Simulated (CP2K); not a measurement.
**TiAs under changes of volume**

One of the cells (16.301 Å³/atom); the others are scaled copies at fixed shape and fractional positions:

```
CELL_PARAMETERS angstrom
3.19461 0.00000 0.00000
0.00000 3.19461 0.00000
0.00000 0.00000 3.19461
ATOMIC_POSITIONS crystal
Ti 0.50000 0.50000 0.50000
As 0.00000 0.00000 0.00000
```

The cell was built by a generator and needn't be a form met in nature.

* Program: CP2K 2026.2
* Functional: PBEsol
* Potentials or basis: POTENTIAL_UZH Ti GTH-PBE-q12, As GTH-PBE-q5; TZVP-MOLOPT-PBE-GTH basis
* Density cutoff: 6123 eV
* k mesh: 8 × 8 × 8
* Occupations: fermi-dirac, width 0.01 eV
* Spin: no spin polarisation

```tsv
volume (Å³/atom)	energy over the lowest point (meV/atom)	pressure (GPa)
15.323	6.65	4.7
15.649	0.53	1.7
15.975	0.00	-1.1
16.301	4.78	-3.5
16.627	?	?
16.953	27.73	-7.5
17.279	44.72	-9.2
```

What does the run at 16.627 Å³/atom give?

Energy over the lowest point 14.24 meV/atom; pressure -5.6 GPa.

Worked out: A Birch-Murnaghan fit of order 3 (a polynomial in V^(-2/3)) to the other rows has its minimum at 15.83 Å³/atom with B0 = V·E''(V) = 130 GPa and B' = 4.8. It gives 14.20 meV/atom at 16.627 Å³/atom, against the run's 14.24, and -dE/dV = -5.7 GPa, against -5.6.

Energies are extrapolated to zero smearing.

Caveats: the potentials were made for another functional, which shifts forces and pressure; the basis of atomic orbitals isn't converged, which shifts pressures, moduli and gaps.

Run times: 7 timed runs behind this (PBEsol single point; inputs of 2 atoms) took 24 to 40 s of wall time each (median 37 s), on one thread of Arm Neoverse V2. Launch command: `OMP_NUM_THREADS=1 cp2k.psmp -i tias_eos.inp -o tias_eos.out`. The hosts were shared, so the times are rough.
